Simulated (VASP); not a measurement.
# Nb2C in VASP: further runs

One slab, Nb2C, is run at these levels: PBE+D3(BJ); tasks: single point.

Everything below comes from runs of VASP 6.6.1. Logs are shortened: lines on timing, memory, paths and dates and some standing lists are left out, and cuts for length are marked.

## Step 1: The slab as given

The cell holds a slab with vacuum, 3 atoms: a = 3.099 Å, b = 3.099 Å, c = 30.000 Å, α = 90.00°, β = 90.00°, γ = 120.00°.

The cell was built by a generator and needn't be a form met in nature.

## Step 2: Single point, PBE+D3(BJ)

INCAR reads:

```
PREC = Accurate ; ENCUT = 520
EDIFF = 1E-7 ; ISMEAR = 0
SIGMA = 0.1 ; LREAL = False
LASPH = True ; NELM = 100
ALGO = Fast ; ISIF = 2
LWAVE = False ; LCHARG = False
LDIPOL = True ; IDIPOL = 3
DIPOL = 0.5 0.5 0.500 ; GGA = PE
IVDW = 12 ; NBANDS = 22
```

KPOINTS reads:

```
regular mesh
0
Gamma
  15 15 1
```

POSCAR reads:

```
Nb2C
1.0
    3.0994053209      0.0000000000      0.0000000000
   -1.5497026605      2.6841637445      0.0000000000
    0.0000000000      0.0000000000     30.0000000000
Nb C
2 1
Direct
    0.3333333333      0.6666666667      0.5396165646
    0.6666666667      0.3333333333      0.4603834354
    0.0000000000      0.0000000000      0.5000000000
```

Potentials or basis: VASP PAW PBE potentials, release 64 (Nb_sv, C).

Command:

```sh
> cat potpaw_PBE.64/Nb_sv/POTCAR potpaw_PBE.64/C/POTCAR > POTCAR
> mpirun -np 1 vasp_std > vasp.out
```

OUTCAR:

```text
PREC = Accurate
   ENCUT = 520
   EDIFF = 1E-7
   ISMEAR = 0
   LREAL = False
   LASPH = True
   NELM = 100
   ISIF = 2
   GGA = PE
   IVDW = 12
 IVDW          = 12

 ion  position               nearest neighbor table
   1  0.333  0.667  0.540-   3 2.15   3 2.15   3 2.15   2 2.98   2 2.98   2 2.98
   2  0.667  0.333  0.460-   3 2.15   3 2.15   3 2.15   1 2.98   1 2.98   1 2.98
   3  0.000  0.000  0.500-   1 2.15   2 2.15   2 2.15   1 2.15   2 2.15   1 2.15

  LATTYP: Found a hexagonal cell.
 ALAT       =     3.0994053209
 C/A-ratio  =     9.6792761494

  Lattice vectors:

 A1 = (   3.0994053209,   0.0000000000,   0.0000000000)
 A2 = (  -1.5497026605,   2.6841637445,   0.0000000000)
 A3 = (   0.0000000000,   0.0000000000,  30.0000000000)

Analysis of symmetry for initial positions (statically):
=====================================================================
 Subroutine PRICEL returns:
 Original cell was already a primitive cell.

 Routine SETGRP: Setting up the symmetry group for a
 hexagonal supercell.

 Subroutine GETGRP returns: Found 12 space group operations
 (whereof 12 operations were pure point group operations)
 out of a pool of 24 trial point group operations.

The static configuration has the point symmetry D_3d.

Analysis of symmetry for dynamics (positions and initial velocities):
=====================================================================
 Subroutine PRICEL returns:
 Original cell was already a primitive cell.

 Routine SETGRP: Setting up the symmetry group for a
 hexagonal supercell.

 Subroutine GETGRP returns: Found 12 space group operations
 (whereof 12 operations were pure point group operations)
 out of a pool of 24 trial point group operations.

The dynamic configuration has the point symmetry D_3d.

 Subroutine INISYM returns: Found 12 space group operations
 (whereof 12 operations are pure point group operations),
 and found     1 'primitive' translations

----------------------------------------------------------------------------------------

                                     Primitive cell

  volume of cell :     249.5793

  direct lattice vectors                    reciprocal lattice vectors
     3.099405321  0.000000000  0.000000000     0.322642538  0.186277756  0.000000000
    -1.549702660  2.684163745  0.000000000     0.000000000  0.372555513  0.000000000
     0.000000000  0.000000000 30.000000000     0.000000000  0.000000000  0.033333333

  length of vectors
     3.099405321  3.099405321 30.000000000     0.372555513  0.372555513  0.033333333

  position of ions in fractional coordinates (direct lattice)
     0.333333333  0.666666667  0.539616565
     0.666666667  0.333333333  0.460383435
     0.000000000  0.000000000  0.500000000

  ion indices of the primitive-cell ions
   primitive index   ion index
                 1           1
                 2           2
                 3           3

----------------------------------------------------------------------------------------

 KPOINTS: regular mesh

Automatic generation of k-mesh.
 Grid dimensions read from file:
 generate k-points for:   15   15    1

 Generating k-lattice:

  Cartesian coordinates                     Fractional coordinates (reciprocal lattice)
     0.021509503  0.012418517  0.000000000     0.066666667  0.000000000  0.000000000
     0.000000000  0.024837034  0.000000000     0.000000000  0.066666667  0.000000000
     0.000000000  0.000000000  0.033333333     0.000000000  0.000000000  1.000000000

  Length of vectors
     0.024837034  0.024837034  0.033333333

  Shift w.r.t. Gamma in fractional coordinates (k-lattice)
     0.000000000  0.000000000  0.000000000

 Subroutine IBZKPT returns following result:
 ===========================================

 Found     27 irreducible k-points:

 Following reciprocal coordinates:
            Coordinates               Weight
  0.000000  0.000000  0.000000      1.000000
  0.066667  0.000000  0.000000      6.000000
  0.133333  0.000000  0.000000      6.000000
  0.200000  0.000000  0.000000      6.000000
  0.266667  0.000000  0.000000      6.000000
  0.333333  0.000000  0.000000      6.000000
[... 16 lines left out ...]
  0.333333  0.200000  0.000000     12.000000
  0.400000  0.200000  0.000000      6.000000
 [... further k-points ...]
   k-points           NKPTS =     27   k-points in BZ     NKDIM =     27   number of bands    NBANDS=     22
   number of dos      NEDOS =    301   number of ions     NIONS =      3
   total plane-waves  NPLWV = 129024
   dimension x,y,z NGX =    24 NGY =   24 NGZ =  224
   dimension x,y,z NGXF=    48 NGYF=   48 NGZF=  448
   ions per type =               2   1
   NGX,Y,Z   is equivalent  to a cutoff of  12.87, 12.87, 12.41 a.u.
   NGXF,Y,Z  is equivalent  to a cutoff of  25.75, 25.75, 24.83 a.u.
 SYSTEM =  unknown system
   PREC   = accura    normal or accurate (medium, high low for compatibility)
   ISTART =      0    job   : 0-new  1-cont  2-samecut
   ICHARG =      2    charge: 1-file 2-atom 10-const
   ISPIN  =      1    spin polarized calculation?
   LNONCOLLINEAR =      F non collinear calculations
   LSORBIT =      F    spin-orbit coupling
   LASPH  =      T    aspherical Exc in radial PAW
   ENCUT  =  520.0 eV  38.22 Ry    6.18 a.u.   5.76  5.76 55.78*2*pi/ulx,y,z
   NELM   =    100;   NELMIN=  2; NELMDL= -5     # of ELM steps
   EDIFF  = 0.1E-06   stopping-criterion for ELM
   LREAL  =      F    real-space projection
   EDIFFG = 0.1E-05   stopping-criterion for IOM
   NSW    =      0    number of steps for IOM
   IBRION =     -1    ionic relax: 0-MD 1-quasi-New 2-CG
   NFREE  =      0    steps in history (QN), initial steepest desc. (CG)
   ISIF   =      2    stress and relaxation
   ISYM   =      2    0-nonsym 1-usesym 2-fastsym
   POTIM  = 0.5000    time-step for ionic-motion
   TEBEG  =    0.0;   TEEND  =   0.0 temperature during run
   PSTRESS=    0.0 pullay stress
   NELECT =      30.0000    total number of electrons
   NUPDOWN=      -1.0000    fix difference up-down
   EMIN   =  10.00;   EMAX   =-10.00  energy-range for DOS
   EFERMI =   0.00;   METHOD = LEGACY
   ISMEAR =     0;   SIGMA  =   0.10  broadening in eV -4-tet -1-fermi 0-gaus
   EFERMI_NEDOS =   21; number of points for ismear=-14 and -15
   IALGO  =     68    algorithm
   IMIX   =      4    mixing-type and parameters
     AMIX     =   0.40;   BMIX     =  1.00
     AMIX_MAG =   1.60;   BMIX_MAG =  1.00
  volume/ion in A,a.u.               =      83.19       561.41
  Fermi-wavevector in a.u.,A,eV,Ry     =   0.807940  1.526785  8.881432  0.652767
  Thomas-Fermi vector in A             =   1.916653
   LORBIT       =      0    0 simple, 1 ext, 2 COOP (PROOUT), +10 PAW based schemes
   GGA     = PE    functional components
   LHFCALC =     F    Hartree Fock is set to
   AEXX    =    0.0000 exact exchange contribution
   IVDW    =    12    specifies the selected vdW correction
   LEPSILON=     F    determine dielectric tensor
   LRPA    =     F    only Hartree local field effects (RPA)
 non-spin polarized calculation
 RMM-DIIS sequential band-by-band and
 Gauss-broadening in eV      SIGMA  =   0.10
  energy-cutoff  :      520.00
  volume of cell :      249.58
 maximum number of plane-waves:      6756
 NGX is ok and might be reduce to    24
   NGX = 11   NGY = 11   NGZ =111

 number of electron      30.0000002 magnetization

 dipolmoment           0.000000      0.000000      0.000000 electrons x Angstroem

 Free energy of the ion-electron system (eV)
  ---------------------------------------------------
  ext. energy  EPLUGINS =         0.00000000
  ---------------------------------------------------
  free energy    TOTEN  =       -28.71567216 eV

  energy without entropy =      -28.69870041  energy(sigma->0) =      -28.70718629

 E-fermi :  -1.7837     XC(G=0):  -2.7700

 val. band max:       -1.7858307805   @ k =   0.4000   0.0667   0.0000
 cond. band min:      -1.7450239505   @ k =   0.1333   0.1333   0.0000
 fundamental gap:      0.0408068300
 Fermi energy:        -1.7837229696

 k-point     1 :       0.0000    0.0000    0.0000
  band No.  band energies     occupation
      1     -56.9677      2.00000
      2     -56.8555      2.00000
      3     -33.5614      2.00000
      4     -32.8556      2.00000
      5     -32.6256      2.00000
      6     -32.6256      2.00000
[... 14 lines left out ...]
     21       1.6455      0.00000
     22       2.2450      0.00000

 k-point     2 :       0.0667    0.0000    0.0000
  band No.  band energies     occupation
      1     -56.9630      2.00000
      2     -56.8529      2.00000
      3     -33.5528      2.00000
      4     -32.8625      2.00000
      5     -32.6542      2.00000
      6     -32.6372      2.00000
[... 14 lines left out ...]
     21       0.7504      0.00000
     22       2.1020      0.00000

 k-point     3 :       0.1333    0.0000    0.0000
  band No.  band energies     occupation
      1     -56.9493      2.00000
      2     -56.8455      2.00000
      3     -33.5291      2.00000
      4     -32.8925      2.00000
      5     -32.7241      2.00000
      6     -32.6681      2.00000
[... 14 lines left out ...]
     21       0.9487      0.00000
     22       2.8770      0.00000
[... 476 lines left out ...]
 k-point    23 :       0.3333    0.2000    0.0000
  band No.  band energies     occupation
      1     -56.8366      2.00000
      2     -56.8061      2.00000
      3     -33.4012      2.00000
      4     -33.3102      2.00000
      5     -33.0891      2.00000
      6     -32.9522      2.00000
[... 14 lines left out ...]
     21       3.7111      0.00000
     22       4.0565      0.00000

 k-point    24 :       0.4000    0.2000    0.0000
  band No.  band energies     occupation
      1     -56.8298      2.00000
      2     -56.8068      2.00000
      3     -33.3906      2.00000
      4     -33.3387      2.00000
      5     -33.0818      2.00000
      6     -32.9823      2.00000
[... 14 lines left out ...]
     21       3.8704      0.00000
     22       4.3599      0.00000

 [... further k-points ...]

------------------------ aborting loop because EDIFF is reached ----------------------------------------

 vacuum level on the upper side and lower side of the slab       (xc-potential included)        -0.007        -0.007

 Edisp (eV)   -0.96365

 E8    (eV) :    -0.4666

  FORCE on cell =-STRESS in cart. coord.  units (eV):
  Direction    XX          YY          ZZ          XY          YZ          ZX
  --------------------------------------------------------------------------------------
  -------------------------------------------------------------------------------------
  Total      -0.12876    -0.12876    -0.08341     0.00000     0.00000     0.00000
  in kB      -0.82657    -0.82657    -0.53546     0.00000     0.00000     0.00000
  external pressure =       -0.73 kB  Pullay stress =        0.00 kB

 VOLUME and BASIS-vectors are now :
 -----------------------------------------------------------------------------
  energy-cutoff  :      520.00
  volume of cell :      249.58
      direct lattice vectors                 reciprocal lattice vectors
     3.099405321  0.000000000  0.000000000     0.322642538  0.186277756  0.000000000
    -1.549702660  2.684163745  0.000000000     0.000000000  0.372555513  0.000000000
     0.000000000  0.000000000 30.000000000     0.000000000  0.000000000  0.033333333

 POSITION                                       TOTAL-FORCE (eV/Angst)
 -----------------------------------------------------------------------------------
     -0.00000      1.78944     16.18850         0.000000      0.000000     -0.022322
      1.54970      0.89472     13.81150         0.000000      0.000000      0.022322
      0.00000      0.00000     15.00000        -0.000000      0.000000      0.000000
 -----------------------------------------------------------------------------------
    total drift:                                0.000000     -0.000000     -0.000000

  FREE ENERGIE OF THE ION-ELECTRON SYSTEM (eV)
  ---------------------------------------------------
  free  energy   TOTEN  =       -29.6793211148 eV

  energy  without entropy=      -29.6623493620  energy(sigma->0) =      -29.67083524

 vacuum level on the upper side and lower side of the slab         2.746         2.746
```

It took 5.3 min on 1 thread of Intel Xeon 6975P-C (Granite Rapids), shared host; peak memory 0.44 GiB.

What came out:

| Property | Result |
| --- | --- |
| Free energy | -29.6793 eV |
| Largest force | 0.022 eV/Å |
| Band gap on the k mesh | none (metal or under the smearing width) |
| Dispersion energy per atom | -0.321 eV |

Forces in eV/Å, atoms in the order of the input:
```
Nb   0.000  0.000 -0.022
Nb   0.000  0.000  0.022
C    0.000  0.000  0.000
```

## Step 3: Single point, PBE+D3(BJ)

INCAR reads:

```
SYSTEM = Nb2C
PREC = Accurate
ENCUT = 520
EDIFF = 1E-7
ISMEAR = 0
SIGMA = 0.1
LREAL = .FALSE.
LASPH = .TRUE.
NELM = 100
ALGO = Fast
ISIF = 2
LWAVE = .FALSE.
LCHARG = .FALSE.
LDIPOL = .TRUE.
IDIPOL = 3
DIPOL = 0.5 0.5 0.500
GGA = PE
IVDW = 12
NBANDS = 22
```

KPOINTS reads:

```
regular mesh
0
G
  15 15 1
  0 0 0
```

POSCAR reads:

```
Nb2C
1.0
    3.1008341775      0.0000000000      0.0000000000
   -1.5504170888      2.6854011707      0.0000000000
    0.0000000000      0.0000000000     30.0000000000
Nb C
2 1
Direct
    0.3333333333      0.6666666667      0.5395046252
    0.6666666667      0.3333333333      0.4604953748
    0.0000000000      0.0000000000      0.5000000000
```

Potentials or basis: VASP PAW PBE potentials, release 64 (Nb_sv, C).

Command:

```sh
> cat potpaw_PBE.64/Nb_sv/POTCAR potpaw_PBE.64/C/POTCAR > POTCAR
> mpirun -np 1 vasp_std > vasp.out
```

It took 5.8 min on 1 thread of Intel Xeon 6975P-C (Granite Rapids), shared host; peak memory 0.45 GiB.

The run converged. Its results:

| Quantity | Value |
| --- | --- |
| Free energy | -29.6791 eV |
| Largest force | 0.049 eV/Å |
| Band gap on the k mesh | none (metal or under the smearing width) |
| Dispersion energy per atom | -0.321 eV |

Forces on the atoms (eV/Å):
```
Nb   0.000  0.000  0.049
Nb   0.000  0.000 -0.049
C    0.000  0.000  0.000
```

Levels at points of the mesh, in eV from the Fermi level:
```
           k point  band 13  band 14  band 15  band 16  band 17  band 18
(0.00, 0.00, 0.00)    -1.07    -0.56    -0.54    -0.30    -0.30     1.33
```

## Step 4: Single point, PBE+D3(BJ) (strain along x -0.020, atoms relaxed)

INCAR reads:

```
PREC = Accurate ; ENCUT = 520
EDIFF = 1E-6 ; ISMEAR = 0
SIGMA = 0.1 ; LREAL = F
LASPH = T ; NELM = 100
ALGO = Fast ; ISIF = 2
LWAVE = F ; LCHARG = F
LDIPOL = T ; IDIPOL = 3
DIPOL = 0.5 0.5 0.500 ; GGA = PE
IVDW = 12 ; NBANDS = 22
```

KPOINTS reads:

```
Automatic mesh
0
Gamma
  15 15 1
```

POSCAR reads:

```
Nb2C
1.0
    3.0374172145      0.0000000000      0.0000000000
   -1.5187086073      2.6841637445      0.0000000000
    0.0000000000      0.0000000000     30.0000000000
Nb C
2 1
Direct
    0.3318566087      0.6637132173      0.5399861164
    0.6681433913      0.3362867827      0.4600138836
    0.0000000000      0.0000000000      0.5000000000
```

Command:

```sh
> cat potpaw_PBE.64/Nb_sv/POTCAR potpaw_PBE.64/C/POTCAR > POTCAR
> mpirun -np 1 vasp_std > vasp.out
```

It took 9.4 min on 1 thread of Intel Xeon 6975P-C (Granite Rapids), shared host; peak memory 0.57 GiB.

The run converged. Its results:

```yaml
Free_energy: -29.6614 eV
Largest_force: 0.028 eV/Å
Band_gap_on_the_k_mesh: none (metal or under the smearing width)
Dispersion_energy_per_atom: -0.328 eV
```

Forces on the atoms (eV/Å):
```
Nb   0.000  0.001 -0.028
Nb   0.000 -0.001  0.028
C    0.000  0.000  0.000
```

Levels at points of the mesh, in eV from the Fermi level:
```tsv
k point	band 12	band 13	band 14	band 15	band 16	band 17	band 18	band 19
(0.00, 0.00, 0.00)	-4.01	-1.29	-0.61	-0.61	-0.45	-0.14	1.31	1.37
```

## Step 5: Single point, PBE+D3(BJ) (strain along x +0.020, atoms relaxed)

INCAR reads:

```
  PREC = Accurate
  ENCUT = 520
  EDIFF = 1E-6
  ISMEAR = 0
  SIGMA = 0.1
  LREAL = False
  LASPH = True
  NELM = 100
  ALGO = Fast
  ISIF = 2
  LWAVE = False
  LCHARG = False
  LDIPOL = True
  IDIPOL = 3
  DIPOL = 0.5 0.5 0.500
  GGA = PE
  IVDW = 12
  NBANDS = 22
```

KPOINTS reads:

```
regular mesh
0
Gamma
  15 15 1
```

POSCAR reads:

```
Nb2C
1.0
    3.1613934273      0.0000000000      0.0000000000
   -1.5806967137      2.6841637445      0.0000000000
    0.0000000000      0.0000000000     30.0000000000
Nb C
2 1
Direct
    0.3346271609      0.6692543218      0.5392515636
    0.6653728391      0.3307456782      0.4607484364
    0.0000000000      0.0000000000      0.5000000000
```

Command:

```sh
> cat potpaw_PBE.64/Nb_sv/POTCAR potpaw_PBE.64/C/POTCAR > POTCAR
> mpirun -np 1 vasp_std > vasp.out
```

Run time: 12 min. Hardware: 1 thread of Intel Xeon Platinum 8488C (Sapphire Rapids), shared host; peak memory 0.57 GiB.

Results (log left out):

| Quantity | Value |
| --- | --- |
| Free energy | -29.6601 eV |
| Largest force | 0.027 eV/Å |
| Band gap on the k mesh | none (metal or under the smearing width) |
| Dispersion energy per atom | -0.315 eV |

Forces in eV/Å, atoms in the order of the input:
```
Nb   0.000  0.006 -0.026
Nb   0.000 -0.006  0.026
C    0.000  0.000  0.000
```

Levels at points of the mesh, in eV from the Fermi level:
```csv
k point,band 12,band 13,band 14,band 15,band 16,band 17,band 18,band 19
"(0.00, 0.00, 0.00)",-4.02,-0.93,-0.52,-0.47,-0.44,-0.17,1.29,1.35
```

## Step 6: Overview

| cell | further INCAR settings | gap on the mesh (eV) | largest force (eV/Å) |
| --- | --- | --- | --- |
| P-3m1, 83.19 Å³/atom | ALGO = Fast; EDIFF = 1e-07; NBANDS = 22 | none | 0.02 |
| P-3m1, 83.27 Å³/atom | ALGO = Fast; EDIFF = 1e-07; NBANDS = 22 | none | 0.05 |
| strain along x -0.020, atoms relaxed | ALGO = Fast; EDIFF = 1e-06; NBANDS = 22 | none | 0.03 |
| strain along x +0.020, atoms relaxed | ALGO = Fast; EDIFF = 1e-06; NBANDS = 22 | none | 0.03 |

Alike in all rows: task single point; level PBE+D3(BJ); potentials or basis VASP PAW PBE potentials, release 64 (Nb_sv, C); no spin polarisation; k mesh 15 × 15 × 1; cutoff (eV) 520; smearing gaussian 0.1 eV.

Absolute energies hang on the potentials; compare differences alone.
